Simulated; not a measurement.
# LaN: the cell at several levels of theory, part 3 of 3

The system is a free-standing honeycomb monolayer of LaN, a generated structure that needn't be the ground state.

Plane waves. The steps go on from the part before.

## (5) Relaxation with LDA

Start: the result of step 2.

input.yaml

```yaml
crystal:
  lattice:
    - [4.0370089921, 0.0, 0.0]
    - [-2.018504496, 3.4961523425, 0.0]
    - [0.0, 0.0, 24.6]
  atoms:
    - { symbol: La, position: [0.3333333333, 0.6666666667, 0.3332110155] }
    - { symbol: "N", position: [0.6666666667, 0.3333333333, 0.3334556512] }
  periodic: [true, true, false]
kpoints:
  mp_grid: { grid: [6, 6, 1] }
hamiltonian:
  xc: lda
scf:
  occupations: { method: fermi_dirac, width: 0.02 }
relax:
  f_tol: 0.005
  cell: {}
output:
  write_density: true
  write_potential: true
  elf: true
  volumetric_format: npy
```

The program printed:

```text
Engine: dft, x86_64-unknown-linux-gnu
Pseudopotentials: kind: paw
Pseudopotential: La, paw, valence charge 11, recommended cutoff 420 eV (normal), La.paw
Pseudopotential: N, paw, valence charge 5, recommended cutoff 420 eV (normal), N.paw
Functional definition: SPW92
  exchange = slater_x
  correlation = pw_c
Crystal: 2 atoms, lattice volume = 347.204 Å³
Basis set: ecut = 420 eV, 6815 PW (Γ)
Bands: 12, of which v1, the nominal top of the filled ones, is band 8 counted from 1 (7 counted from 0)
Symmetry: 6 space group operations
Space group: P3m1 (ITA 156), of the structure as read, at distance tolerance 7.0e-5 Å
k-points: 7 of 36 (time reversal used)
Non-local potential: La, projectors of the file, l = 0: 3, l = 1: 2, l = 2: 2, l = 3: 3
Non-local potential: N, projectors of the file, l = 0: 2, l = 1: 2, l = 2: 1
PAW form: soft (Blöchl's): semilocal exchange-correlation on the pseudo side does not see the compensation charge
PAW frozen core: La, regenerated for the run's functional, and the local potential with it (the file was generated under x = pbe(κ = 0.804, μ = 0.2195149727645171), c = pbe(β = 0.06672455060314922))
PAW frozen core: N, regenerated for the run's functional, and the local potential with it (the file was generated under x = pbe(κ = 0.804, μ = 0.2195149727645171), c = pbe(β = 0.06672455060314922))
PAW one-centre angular grid: La, 590 points (default); XC on 64 Gauss nodes
PAW one-centre angular grid: N, 110 points (default); XC on 64 Gauss nodes
Initial density: superposition of atomic densities (neutral atoms: chi_scale 0, normalization atom), corrected by the library's trained network
Initial wavefunctions: pseudopotential atomic-orbital guess
Functional: x = slater, c = lda
SCF iter   1: F=—  HF=-6451.068811 eV  |F-HF|=—  |Δ(HF+E_count)|=         —  Δρ=2.06e-3  dr2=1.17e-2  ethr=1.77e-3  ⟨swp⟩=8.9  Hψ=686  notcnv=0
preconditioner: auto → LDOS  [insulator: Δε(μ)=0.217 eV  Ē_g=6.081 eV  σ=0.020 eV  W_gap=0.50  n_scr=12 (ndim 8)  ℏωp=5.6 eV  f_vac=0.785  D(μ)=1.41/eV (n_scr^D=6)  ε∞_Penn≈1.9  β→1.0]
SCF iter   2: F=—  HF=-6451.072687 eV  |F-HF|=—  |Δ(HF+E_count)|=   3.88e-3  Δρ=6.42e-4  dr2=1.57e-3  ethr=7.28e-5  ⟨swp⟩=5.4  Hψ=290  notcnv=0
SCF iter   3: F=—  HF=-6451.072617 eV  |F-HF|=—  |Δ(HF+E_count)|=   6.94e-5  Δρ=3.55e-4  dr2=3.28e-4  ethr=9.81e-6  ⟨swp⟩=4.1  Hψ=201  notcnv=0
SCF iter   4: F=—  HF=-6451.072641 eV  |F-HF|=—  |Δ(HF+E_count)|=   2.33e-5  Δρ=3.19e-5  dr2=5.13e-6  ethr=2.05e-6  ⟨swp⟩=3.0  Hψ=161  notcnv=0
SCF iter   5: F=—  HF=-6451.072684 eV  |F-HF|=—  |Δ(HF+E_count)|=   4.38e-5  Δρ=8.89e-6  dr2=4.15e-7  ethr=3.21e-8  ⟨swp⟩=3.3  Hψ=182  notcnv=0
SCF iter   6: F=-6451.072684 eV  HF=-6451.072684 eV  |F-HF|=7.95e-8  |Δ(HF+E_count)|=   5.01e-8  Δρ=1.92e-6  dr2=4.92e-8  ethr=6.25e-10  ⟨swp⟩=12.6  Hψ=690  notcnv=0
SCF 1 converged in 6 iterations: F = -6451.072684 eV  dr2 = 4.92e-8
relax step   1: F+E_penalty+E_count = -6451.07268449 eV  Δ(F+E_penalty+E_count) = +0.000e0 eV  max|allowed force component| = 3.203e-3 eV/Å  Δτ_max = 0.0000 Å  P = -1.758 N/m  Ω = 347.204 Å³  fix = [c, alpha, beta]  reactions: c -0.000 N/m  (6 SCF iters, dr2 threshold 1.00e-7 eV, accepted)
Crystal: 2 atoms, lattice volume = 335.228 Å³
Basis set: ecut = 420 eV, 6611 PW (Γ)
Initial density: handed on by an earlier stage of this run
Initial wavefunctions: those handed on with the density
iter 1 solved again at ethr=4.45e-4 eV; its pass at ethr=3.10e-3 eV (dr2=7.13e-2 eV) is discarded
SCF iter   1: F=—  HF=-6451.113595 eV  |F-HF|=—  |Δ(HF+E_count)|=         —  Δρ=3.74e-3  dr2=7.25e-2  ethr=4.45e-4  ⟨swp⟩=2.0  Hψ=962  notcnv=0
preconditioner: auto → LDOS  [metal: Δε(μ)=0.161 eV  Ē_g=6.331 eV  σ=0.020 eV  W_gap=0.50  n_scr=12 (ndim 8)  ℏωp=5.7 eV  f_vac=0.787  D(μ)=1.39/eV (n_scr^D=6)  β→1.0]
SCF iter   2: F=—  HF=-6451.100110 eV  |F-HF|=—  |Δ(HF+E_count)|=   1.35e-2  Δρ=2.10e-3  dr2=1.46e-2  ethr=4.45e-4  ⟨swp⟩=3.9  Hψ=196  notcnv=0
SCF iter   3: F=—  HF=-6451.099504 eV  |F-HF|=—  |Δ(HF+E_count)|=   6.06e-4  Δρ=1.33e-4  dr2=1.01e-4  ethr=9.12e-5  ⟨swp⟩=3.0  Hψ=159  notcnv=0
SCF iter   4: F=—  HF=-6451.099712 eV  |F-HF|=—  |Δ(HF+E_count)|=   2.08e-4  Δρ=7.61e-5  dr2=2.36e-5  ethr=6.33e-7  ⟨swp⟩=3.1  Hψ=194  notcnv=0
SCF iter   5: F=—  HF=-6451.099710 eV  |F-HF|=—  |Δ(HF+E_count)|=   2.11e-6  Δρ=2.72e-5  dr2=3.10e-6  ethr=1.48e-7  ⟨swp⟩=2.7  Hψ=171  notcnv=0
SCF iter   6: F=—  HF=-6451.099711 eV  |F-HF|=—  |Δ(HF+E_count)|=   7.97e-7  Δρ=1.38e-5  dr2=1.51e-6  ethr=1.94e-8  ⟨swp⟩=3.1  Hψ=142  notcnv=0
SCF iter   7: F=—  HF=-6451.099711 eV  |F-HF|=—  |Δ(HF+E_count)|=   2.99e-7  Δρ=5.93e-6  dr2=2.81e-7  ethr=9.47e-9  ⟨swp⟩=1.1  Hψ=85  notcnv=0
SCF iter   8: F=-6451.099711 eV  HF=-6451.099711 eV  |F-HF|=9.71e-9  |Δ(HF+E_count)|=   2.74e-7  Δρ=1.79e-6  dr2=2.86e-8  ethr=1.25e-9  ⟨swp⟩=12.7  Hψ=690  notcnv=0
SCF 2 converged in 8 iterations: F = -6451.099711 eV  dr2 = 2.86e-8
relax step   2: F+E_penalty+E_count = -6451.09971085 eV  Δ(F+E_penalty+E_count) = -2.703e-2 eV  max|allowed force component| = 1.442e-3 eV/Å  Δτ_max = 0.0007 Å  P = +0.123 N/m  Ω = 335.228 Å³  energy of the carried Pulay correction = +2.651e-3 eV  fix = [c, alpha, beta]  reactions: c +0.000 N/m  (8 SCF iters, dr2 threshold 2.00e-7 eV, accepted)
Crystal: 2 atoms, lattice volume = 335.994 Å³
Basis set: ecut = 420 eV, 6659 PW (Γ)
iter 1 solved again at ethr=2.71e-6 eV; its pass at ethr=3.10e-3 eV (dr2=4.33e-4 eV) is discarded
SCF iter   1: F=—  HF=-6451.099676 eV  |F-HF|=—  |Δ(HF+E_count)|=         —  Δρ=2.75e-4  dr2=4.14e-4  ethr=2.71e-6  ⟨swp⟩=1.9  Hψ=872  notcnv=0
preconditioner: auto → LDOS  [insulator: Δε(μ)=0.348 eV  Ē_g=6.203 eV  σ=0.020 eV  W_gap=0.84  n_scr=12 (ndim 8)  ℏωp=5.7 eV  f_vac=0.788  D(μ)=2.42/eV (n_scr^D=8)  ε∞_Penn≈1.9  β→1.0]
SCF iter   2: F=—  HF=-6451.099591 eV  |F-HF|=—  |Δ(HF+E_count)|=   8.48e-5  Δρ=1.77e-4  dr2=1.53e-4  ethr=2.58e-6  ⟨swp⟩=3.0  Hψ=152  notcnv=0
SCF iter   3: F=—  HF=-6451.099620 eV  |F-HF|=—  |Δ(HF+E_count)|=   2.90e-5  Δρ=2.39e-5  dr2=3.15e-6  ethr=9.55e-7  ⟨swp⟩=2.7  Hψ=141  notcnv=0
SCF iter   4: F=—  HF=-6451.099662 eV  |F-HF|=—  |Δ(HF+E_count)|=   4.17e-5  Δρ=3.29e-6  dr2=1.72e-7  ethr=1.97e-8  ⟨swp⟩=2.7  Hψ=149  notcnv=0
SCF iter   5: F=—  HF=-6451.099662 eV  |F-HF|=—  |Δ(HF+E_count)|=   1.88e-7  Δρ=2.04e-6  dr2=5.63e-8  ethr=2.37e-10  ⟨swp⟩=12.1  Hψ=674  notcnv=0
SCF iter   6: F=-6451.099662 eV  HF=-6451.099662 eV  |F-HF|=4.06e-10  |Δ(HF+E_count)|=   3.28e-9  Δρ=1.12e-6  dr2=1.22e-8  ethr=2.37e-10  ⟨swp⟩=11.4  Hψ=622  notcnv=0
SCF 3 converged in 6 iterations: F = -6451.099662 eV  dr2 = 1.22e-8
relax step   3: F+E_penalty+E_count = -6451.09966228 eV  Δ(F+E_penalty+E_count) = +4.857e-5 eV  max|allowed force component| = 1.628e-3 eV/Å  Δτ_max = 0.0004 Å  P = +0.003 N/m  Ω = 335.994 Å³  energy of the carried Pulay correction = +2.479e-3 eV  fix = [c, alpha, beta]  reactions: c +0.000 N/m  (6 SCF iters, dr2 threshold 3.79e-8 eV, accepted)
[... from here on, the SCF cycles and remarks between the steps are left out ...]
relax step   4: F+E_penalty+E_count = -6451.09965889 eV  Δ(F+E_penalty+E_count) = +3.387e-6 eV  max|allowed force component| = 1.901e-3 eV/Å  Δτ_max = 0.0006 Å  P = -0.001 N/m  Ω = 336.018 Å³  energy of the carried Pulay correction = +2.473e-3 eV  fix = [c, alpha, beta]  reactions: c -0.000 N/m  (9 SCF iters, accepted)
relax step   5: F+E_penalty+E_count = -6451.09966170 eV  Δ(F+E_penalty+E_count) = -2.809e-6 eV  max|allowed force component| = 2.284e-3 eV/Å  Δτ_max = 0.0007 Å  P = -0.001 N/m  Ω = 336.018 Å³  energy of the carried Pulay correction = +2.473e-3 eV  fix = [c, alpha, beta]  reactions: c -0.000 N/m  (8 SCF iters, accepted)
relax step   6: F+E_penalty+E_count = -6451.09969065 eV  Δ(F+E_penalty+E_count) = -2.895e-5 eV  max|allowed force component| = 4.526e-3 eV/Å  Δτ_max = 0.0040 Å  P = -0.002 N/m  Ω = 336.011 Å³  energy of the carried Pulay correction = +2.475e-3 eV  fix = [c, alpha, beta]  reactions: c -0.000 N/m  (9 SCF iters, accepted)
relax step   7: F+E_penalty+E_count = -6451.09980368 eV  Δ(F+E_penalty+E_count) = -1.130e-4 eV  max|allowed force component| = 8.720e-3 eV/Å  Δτ_max = 0.0081 Å  P = -0.006 N/m  Ω = 335.990 Å³  energy of the carried Pulay correction = +2.479e-3 eV  fix = [c, alpha, beta]  reactions: c -0.000 N/m  (11 SCF iters, accepted)
relax step   8: F+E_penalty+E_count = -6451.10022960 eV  Δ(F+E_penalty+E_count) = -4.259e-4 eV  max|allowed force component| = 1.467e-2 eV/Å  Δτ_max = 0.0168 Å  P = -0.028 N/m  Ω = 335.922 Å³  energy of the carried Pulay correction = +2.495e-3 eV  fix = [c, alpha, beta]  reactions: c -0.000 N/m  (9 SCF iters, dr2 threshold 4.75e-9 eV, accepted)
relax step   9: F+E_penalty+E_count = -6451.10143892 eV  Δ(F+E_penalty+E_count) = -1.209e-3 eV  max|allowed force component| = 3.755e-3 eV/Å  Δτ_max = 0.0394 Å  P = -0.068 N/m  Ω = 334.856 Å³  energy of the carried Pulay correction = +2.735e-3 eV  fix = [c, alpha, beta]  reactions: c -0.000 N/m  (9 SCF iters, dr2 threshold 1.34e-8 eV, accepted)
relax step  10: F+E_penalty+E_count = -6451.10157804 eV  Δ(F+E_penalty+E_count) = -1.391e-4 eV  max|allowed force component| = 4.327e-3 eV/Å  Δτ_max = 0.0016 Å  P = +0.033 N/m  Ω = 334.337 Å³  energy of the carried Pulay correction = +2.852e-3 eV  fix = [c, alpha, beta]  reactions: c +0.000 N/m  (7 SCF iters, dr2 threshold 1.15e-8 eV, accepted)
relax step  11: F+E_penalty+E_count = -6451.10159379 eV  Δ(F+E_penalty+E_count) = -1.575e-5 eV  max|allowed force component| = 2.307e-3 eV/Å  Δτ_max = 0.0041 Å  P = +0.005 N/m  Ω = 334.301 Å³  energy of the carried Pulay correction = +2.860e-3 eV  fix = [c, alpha, beta]  reactions: c +0.000 N/m  (10 SCF iters, accepted)
Initial wavefunctions: pseudopotential atomic-orbital guess (no wavefunctions were taken with the density)
iter 1 solved again at ethr=1.32e-7 eV; its pass at ethr=3.10e-3 eV (dr2=2.11e-5 eV) is discarded
SCF iter   1: F=—  HF=-6451.099173 eV  |F-HF|=—  |Δ(HF+E_count)|=         —  Δρ=6.17e-5  dr2=3.03e-6  ethr=1.32e-7  ⟨swp⟩=6.6  Hψ=1107  notcnv=0
preconditioner: auto → LDOS  [insulator: Δε(μ)=0.300 eV  Ē_g=6.169 eV  σ=0.020 eV  W_gap=0.62  n_scr=12 (ndim 8)  ℏωp=5.7 eV  f_vac=0.790  D(μ)=1.94/eV (n_scr^D=8)  ε∞_Penn≈1.9  β→1.0]
SCF iter   2: F=—  HF=-6451.099176 eV  |F-HF|=—  |Δ(HF+E_count)|=   2.57e-6  Δρ=2.50e-5  dr2=2.28e-6  ethr=1.90e-8  ⟨swp⟩=2.4  Hψ=124  notcnv=0
SCF iter   3: F=—  HF=-6451.099176 eV  |F-HF|=—  |Δ(HF+E_count)|=   1.25e-7  Δρ=3.34e-6  dr2=1.65e-8  ethr=1.42e-8  ⟨swp⟩=2.3  Hψ=111  notcnv=0
SCF iter   4: F=—  HF=-6451.099176 eV  |F-HF|=—  |Δ(HF+E_count)|=   5.62e-8  Δρ=1.06e-6  dr2=6.19e-9  ethr=1.03e-10  ⟨swp⟩=3.1  Hψ=169  notcnv=0
SCF iter   5: F=—  HF=-6451.099176 eV  |F-HF|=—  |Δ(HF+E_count)|=   6.80e-9  Δρ=3.75e-7  dr2=6.88e-10  ethr=3.87e-11  ⟨swp⟩=2.4  Hψ=141  notcnv=0
SCF iter   6: F=—  HF=-6451.099176 eV  |F-HF|=—  |Δ(HF+E_count)|=   2.13e-9  Δρ=8.74e-8  dr2=1.20e-10  ethr=4.30e-12  ⟨swp⟩=3.0  Hψ=162  notcnv=0
SCF iter   7: F=—  HF=-6451.099176 eV  |F-HF|=—  |Δ(HF+E_count)|=  1.02e-10  Δρ=2.57e-8  dr2=2.20e-11  ethr=1.00e-12  ⟨swp⟩=3.0  Hψ=152  notcnv=0
SCF iter   8: F=-6451.099176 eV  HF=-6451.099176 eV  |F-HF|=9.09e-13  |Δ(HF+E_count)|=  9.09e-12  Δρ=1.78e-8  dr2=6.13e-12  ethr=1.00e-12  ⟨swp⟩=10.3  Hψ=550  notcnv=0
SCF 12 converged in 8 iterations: F = -6451.099176 eV  dr2 = 6.13e-12
relax step  12: F+E_penalty+E_count = -6451.09917618 eV  Δ(F+E_penalty+E_count) = +2.418e-3 eV  max|allowed force component| = 2.263e-3 eV/Å  Δτ_max = 0.0000 Å  P = -0.026 N/m  Ω = 334.301 Å³  fix = [c, alpha, beta]  reactions: c -0.000 N/m  stress off target by 2.59e-2 N/m on what of the cell is left free  SCF on the basis re-selected at this cell (its energy is not comparable with the rows above)  (8 SCF iters)
basis re-selected at this cell: Δ(F+E_penalty+E_count) = +2.418e-3 eV, ΔP = -0.030 N/m vs the last step (what re-selecting the basis moved, of the pressure what is left beyond the Pulay correction that the steps carried, after the strain that the cell walked since its last selection, with what the two solves' SCF thresholds leave and, on support functions, any second-order correction that the steps lacked; it is no measure of the basis error at this ecutwfc). This SCF's stress stands 2.59e-2 N/m from its target on what of the cell is left free (relax.cell.stress_2d_tol is 5.00e-2 N/m) and its largest allowed force component is 2.26e-3 eV/Å (relax.f_tol is 5.00e-3 eV/Å): within both
WARN: The output density's exchange-correlation potential varies sharply where the density is thin. Do not read a vacuum level from v_tot or v_xc, or from such a field of the output density. On a cell that repeats whose density bears no net charge and no dipole along the vacuum's axis use v_es (v_loc + v_h of the components); under efield.dipole_correction with no amplitude use v_es + v_field, which holds any external_charges[].barrier, or the levels of the report's work_function block, which leave it out; under a non-zero efield.amplitude the vacuum is tilted and has no level; on a cell that repeats and bears such a dipole with no correction it is tilted too, and efield.dipole_correction with no amplitude gives each side of its ramp a level where efield: is served; in a cell that repeats whose density bears a net charge (total_charge, or a fill off its count) it is curved and has none; of a slab under crystal.periodic whose density bears no net charge use v_es, which has a level on each side, short of where the two are joined; of another it falls or rises all the way out and has none; of a slab beside external_charges read slab_vacuum_level instead, which it has where they leave it neutral. The grid or the basis barely resolves most such structure, and the values can differ between equally converged runs; as a rule a tighter scf.convergence.dr2_threshold does not remove it. Where the density itself ripples (under the LDA too) a higher basis.ecutwfc lessens it. The files hold the spikes' plane waves up to the density's cutoff. Files: v_tot_of_output_density and the like, and their columns of v_z.tsv (output.write_potential); v_xc_of_output_density and the like, and their columns of v_comp_z.tsv (output.write_potential_components). Measured: with its Gaussian average of σ = 0.25 Å subtracted twice, the exchange-correlation potential is over 0.1 eV at 106 of the grid points where the equally averaged density (valence and model cores) is under 1e-3 e/Å³, and 0.232 eV at the most among them, at an averaged density of 3.5e-5 e/Å³. The input density's (outcome.potential() and, of a run that writes arrays, v_tot and v_xc) is over 0.1 eV, so measured, at 106 points of its own thin density, 0.232 eV at the most. See output.write_potential in the manual, Limitations
SCF converged after 8 iterations
Free energy (F): -6451.099176 eV
Harris-Foulkes:  -6451.099176 eV  (|F-HF|=9.09e-13)
Internal energy: -6451.096606 eV  (E = F + TS)
E sigma→0 (E₀):  -6451.097891 eV
Entropy (-TS):   -0.002570 eV (-1.285 meV/atom)
Fermi energy:    -2.471000 eV
--- Per-component energies (eV) ---
  E_band       = -232.098500
  E_kinetic    = 323.030034
  E_local      = -9955.444967  (includes V_loc(G=0)·N_el)
  E_nonlocal   = 148.552780
  E_hartree    = 4781.168757
  E_xc         = -197.178009
  E_vxc        = -222.582794  (∫ρ·V_xc dr)
  E_paw        = -5362.920169  (= ΣΔE_a)
  E_vpaw       = -87.991281  (= ΣTr[D̂ρ^β])
  E_aug_tail   = 0.000088  (compensation charges beyond the density's cutoff)
  E_ewald      = 3811.292119
  E_core_change = 0.402760  (= ΣΔE_core)
  E_smearing   = -0.002570  (= −TS)
  E_closure    = -0.000000  (closes the sum)
  Σ components = -6451.099176   (vs F -6451.099176, Δ=0.00e0)
--- Forces (eV/Å), atoms counted from 1 ---
  atom   1  La     0.00000000     0.00000000     0.00232815
  atom   2  N     -0.00000000     0.00000000    -0.00219719
  max |Σ_I F_I| component: 1.31e-4 eV/Å
--- 2D stress c σ (N/m, compression-positive) ---
       -0.025888       0.000000      -0.000000
        0.000000      -0.025888       0.000000
       -0.000000       0.000000      -0.000000
  P = ½ c Tr σ = -0.0259 N/m
--- Band table (eV; the first three rows and the last of 7) ---
  k-point 0: bands = ["-34.3107", "-18.3227", "-17.7822", "-17.7822", "-14.6713", "-5.3156", "-5.3156", "-4.0462", "-2.7611", "-0.9867", "-0.4272", "-0.1703"]
  k-point 1: bands = ["-34.2835", "-18.4277", "-18.2605", "-17.8552", "-13.9990", "-5.3385", "-4.8833", "-4.2809", "-2.4067", "-0.6773", "-0.1359", "0.1214"]
  k-point 2: bands = ["-34.2281", "-19.2633", "-18.2050", "-17.9952", "-13.1156", "-4.9784", "-4.6031", "-3.8883", "-1.5474", "-0.2656", "0.0840", "0.4080"]
  k-point 6: bands = ["-34.1859", "-19.5565", "-18.4402", "-18.1498", "-12.3216", "-4.9052", "-4.6321", "-2.4616", "-1.2015", "-0.7474", "-0.0666", "0.3810"]
  the weakly bound empty levels are not read free of the cell's end (no_gap_told)
--- Relaxed structure (11 steps of the walk, 11 accepted, 1 SCFs on fresh bases) ---
  F+E_penalty+E_count = -6451.09917618 eV   max|allowed force component| = 2.263e-3 eV/Å   (the final SCF, on the basis selected at the relaxed cell)
  cell:  # Å, volume = 334.3008 Å³
    - [3.9612824559385027, -2.8326090517940448e-11, -1.8737603012121612e-91]
    - [-1.9806412279447208, 3.430571238422518, 3.7475206680243974e-91]
    - [-1.1417983833877602e-90, 1.9776528582184913e-90, 24.6]
  atoms:
    - { symbol: La, position: [0.3333333333333333, 0.6666666666666665, 0.33029278715263766] }
    - { symbol: N, position: [0.6666666666666665, 0.3333333333333332, 0.33637387954736225] }
```

Run time: 11 s. Hardware: 1 × NVIDIA H100 80GB HBM3 with 2 threads of AMD EPYC 7R13 (Zen 3), shared host; peak host memory 1.3 GiB.

The path of the relaxation:

```csv
step,energy change (meV/atom),largest force (eV/Å),area (Å²/atom)
1,0.0,0.0032,7.057
2,-13.5,0.0014,6.814
3,-13.5,0.0016,6.829
4,-13.5,0.0019,6.830
5,-13.5,0.0023,6.830
6,-13.5,0.0045,6.829
7,-13.6,0.0087,6.829
8,-13.8,0.0147,6.828
9,-14.4,0.0038,6.806
10,-14.4,0.0043,6.795
11,-14.5,0.0023,6.795
12,-13.2,0.0023,6.795
```

The table lists every geometry solved, with passes on a fresh basis, whose energies don't compare exactly with the rows above.

```
                       before  after    change
                a (Å)   4.037  3.961   -1.88 %
       area (Å²/atom)   7.057  6.795   -3.72 %
shortest distance (Å)   2.331  2.292   -1.67 %
        thickness (Å)   0.006  0.150  +0.144 Å
```

## (6) Relaxing with HSE06

Start: the result of step 3.

input.yaml

```yaml
crystal:
  lattice:
    - [4.039497919, 0.0, 0.0]
    - [-2.0197489595, 3.4983078164, 0.0]
    - [0.0, 0.0, 24.6]
  atoms:
    - { symbol: La, position: [0.3333333333, 0.6666666667, 0.3332256186] }
    - { symbol: "N", position: [0.6666666667, 0.3333333333, 0.3334410481] }
  periodic: [true, true, false]
kpoints:
  mp_grid: { grid: [6, 6, 1] }
hamiltonian:
  xc: hse06
scf:
  occupations: { method: fermi_dirac, width: 0.02 }
relax:
  f_tol: 0.005
  cell: {}
output:
  write_density: true
  write_potential: true
  elf: true
  volumetric_format: npy
```

The program printed (excerpt; [...] marks lines left out):

```text
[...]
[... 3 set-up lines as earlier in the session ...]
Functional definition: HSE06
[...]
Crystal: 2 atoms, lattice volume = 347.633 Å³
Basis set: ecut = 420 eV, 6815 PW (Γ), exchange–correlation on 60×60×360 points (8 copies of the dense FFT grid, shifted against one another)
Bands: 12, of which v1, the nominal top of the filled ones, is band 8 counted from 1 (7 counted from 0)
[... 1 set-up line as earlier in the session ...]
[...]
WARN: The output density's exchange-correlation potential varies sharply where the density is thin. Do not read a vacuum level from v_tot or v_xc, or from such a field of the output density. On a cell that repeats whose density bears no net charge and no dipole along the vacuum's axis use [...]
--- Relaxed structure (3 steps of the walk, 3 accepted, 1 SCFs on fresh bases) ---
  F+E_penalty+E_count = -6639.72438415 eV   max|allowed force component| = 9.583e-4 eV/Å   (the final SCF, on the basis selected at the relaxed cell)
  cell:  # Å, volume = 346.6296 Å³
    - [4.033666011561521, 0.0, -1.3403708513915102e-81]
    - [-2.0168330057807604, 3.4932572363941317, -2.5644211862597945e-82]
    - [-8.1626785321723945e-81, -6.516018254165584e-81, 24.6]
  atoms:
    - { symbol: La, position: [0.3333333333333333, 0.6666666666666666, 0.33330279577815014] }
    - { symbol: N, position: [0.6666666666666666, 0.3333333333333333, 0.33336387092184994] }
```

Wall time 65 s (1 × NVIDIA H100 80GB HBM3 with 2 threads of AMD EPYC 7R13 (Zen 3), shared host); peak host memory 3.2 GiB.

Ionic steps:

```csv
step,energy change (meV/atom),largest force (eV/Å),area (Å²/atom)
1,0.0,0.0039,7.066
2,-0.2,0.0015,7.040
3,-0.2,0.0009,7.045
4,-0.1,0.0010,7.045
```

The table lists every geometry solved, with passes on a fresh basis, whose energies don't compare exactly with the rows above.

|  | before | after | change |
| --- | --- | --- | --- |
| a (Å) | 4.039 | 4.034 | -0.14 % |
| area (Å²/atom) | 7.066 | 7.045 | -0.29 % |
| shortest distance (Å) | 2.332 | 2.329 | -0.14 % |
| thickness (Å) | 0.005 | 0.002 | -0.004 Å |

## (7) All levels compared

This closing draws on all 3 parts.

| level | a (Å) | area (Å²/atom) | SCF geometries |
| --- | --- | --- | --- |
| PBE | 4.037 | 7.057 | 5 |
| r2SCAN | 4.039 | 7.066 | 3 |
| PBEsol | 3.992 | 6.900 | 12 |
| LDA | 3.961 | 6.795 | 12 |
| HSE06 | 4.034 | 7.045 | 4 |

In words: The first relaxation changed the area by -9.6 % from the start. LDA gives the smallest cell and r2SCAN the largest; they differ by 4.0 % in area, a mean of 2.0 % in length. LDA's area lies 3.7 % below PBE's.
